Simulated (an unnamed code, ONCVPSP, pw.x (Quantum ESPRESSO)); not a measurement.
# What a changed setting does to a pw.x run (diamond Si)

Potential: optimised norm-conserving Vanderbilt (ONCV), ONCVPSP 4.0.1.1 (patched build), PBEsol; core [Ne], reference 3s2 3p2; waves: 3s: rc 1.55 bohr, ncon 3, nbas 7, qcut 3.7 1/bohr, 2 projectors, debl 3.4 Ha; 3p: rc 2.30 bohr, ncon 3, nbas 7, qcut 4.2 1/bohr, 2 projectors, debl 2 Ha; d scattering state at 0.15 Ha: rc 2.45 bohr, ncon 3, nbas 8, qcut 3.5 1/bohr, 2 projectors, debl 1.7 Ha; local part: polynomial inside 1.35 bohr (lpopt 5, dvloc0 2 Ha); core correction: polynomial model core, fcfact 0.35.

The reference run (k-mesh 9³, cutoffs 100/400 Ry, Fermi–Dirac 0.01 Ry, mixing_beta 0.4, conv_thr 1e-9, no spin) gives -0.46 GPa at 20.005 Å³/atom, where all-electron LAPW gives 0.14 GPa. This run, with its own iteration cap, changes degauss to 0, a wrong or extreme entry chosen on purpose.

```
&control
  calculation='scf', prefix='x', pseudo_dir='./', outdir='./tmp', tstress=.true., disk_io='none'
/
&system
  ibrav=0, nat=2, ntyp=1, ecutwfc=100, ecutrho=400, nbnd=11,
  occupations='smearing', smearing='fd', degauss=0
/
&electrons
  conv_thr=1e-09, mixing_beta=0.4, electron_maxstep=70
/
ATOMIC_SPECIES
Si 1.0 Si.UPF
CELL_PARAMETERS angstrom
  0.00000000 2.71464380 2.71464380
  2.71464380 0.00000000 2.71464380
  2.71464380 2.71464380 0.00000000
ATOMIC_POSITIONS crystal
Si 0.0000 0.0000 0.0000
Si 0.2500 0.2500 0.2500
K_POINTS automatic
9 9 9 0 0 0
```

```bash
pw.x < Si.scf.in > Si.scf.out
```

Problem. How does the run end?

Solution. It stops with "set_occupations: smearing requires a value for gaussian broadening (degauss)".

```
Error in routine  set_occupations (1):
      smearing requires a value for gaussian broadening (degauss)
```

Timing: one of the runs behind this, made with ONCVPSP, took 3.8 s of wall time on one thread of Arm Neoverse V1. The command was `oncvpsp.x < Si.dat > Si.out`. The host was shared, so the time is rough. The version of Quantum ESPRESSO was 7.5.
